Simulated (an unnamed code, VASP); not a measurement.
## Se in VASP and in the unnamed code

```xyz
1
Lattice="0.0000 2.2175 2.2175 2.2175 0.0000 2.2175 2.2175 2.2175 0.0000" Properties=species:S:1:pos:R:3 pbc="T T T"
Se    0.0000    0.0000    0.0000
```

The cell was built by a generator and needn't be a form met in nature.

Alike in both runs: task relaxation of cell and atoms; functional PBEsol; k mesh 12 × 12 × 12; occupations fermi-dirac, width 0.1 eV; no spin polarisation.

|  | VASP | unnamed code |
| --- | --- | --- |
| version | VASP 6.6.1 | unnamed code |
| potentials or method | VASP PAW PBE potentials, release 64 (Se) | plane waves (420 eV) with PAW, scalar-relativistic |
| plane-wave cutoff (eV) | 600 | 420 |
| valence electrons in the cell | 6 | 16 |

|  | VASP | unnamed code | unnamed code less VASP |
| --- | --- | --- | --- |
| relaxed volume (Å³/atom) | 19.32 | 19.31 | -0.009 |
| relaxed cell length with the largest relative difference (Å) | 3.012 | 3.011 | -0.0005 |
| energy change over the relaxation (meV/atom) | -67 | -68 | -0.9 |

The two sets of potentials don't hold the same shells in valence. The unnamed code warned: «pseudo_functional_mismatch».

Caveats: the PAW data sets were made with another functional, which shifts forces and pressure a little (VASP).
